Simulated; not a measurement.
## Relaxing molybdenum (diamond)

These are results of DFT, BLYP, plane waves (420 eV) with PAW, scalar-relativistic, not measurements. (PAW data from PBE, frozen cores regenerated.)

k-point mesh 10×10×10, Fermi-Dirac smearing 0.1 eV, no spin polarisation. Cell and atoms relax.

Starting structure:

```xyz
2
Lattice="0.0000 2.7608 2.7608 2.7608 0.0000 2.7608 2.7608 2.7608 0.0000" Properties=species:S:1:pos:R:3 pbc="T T T"
Mo    0.6902    0.6902    0.6902
Mo    4.8314    4.8314    4.8314
```

What cell does the relaxation end in?

Fd-3m with a = 5.790 Å; 24.26 Å³ per atom against 21.04 at the start (15.3 %).

How much energy does the relaxation gain?

159.6 meV per atom.

Cost: the BLYP relaxation behind this (2 atoms in its input) took 1.9 s on 2 threads of AMD EPYC 9R45 (Zen 5). The host was shared, and the program was a development build.
